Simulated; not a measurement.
Band gaps on a Γ-centred 6×6×6 mesh, computed with r²SCAN (all-electron LAPW, point nucleus), no spin polarisation, no spin–orbit coupling.

(1) Rank by gap, smallest first.
A. MgO (rock salt, a = 4.250 Å)
B. LaN (rock salt, a = 5.320 Å)
C. GaP (zinc blende, a = 5.510 Å)
D. GaSb (zinc blende, a = 6.220 Å)
E. Si (diamond, a = 5.470 Å)
F. BaO (rock salt, a = 5.590 Å)

Answers

(1) D (0.10 eV), B (0.24 eV), E (0.94 eV), C (1.94 eV), F (2.45 eV), A (5.36 eV).

A gap read on the mesh is an upper bound of this method's gap, since the mesh can miss a band edge. Spin–orbit coupling is left out; with heavy elements it can shift the gap and split levels by tenths of an eV. Semilocal functionals give gaps that mostly lie well below measured ones.
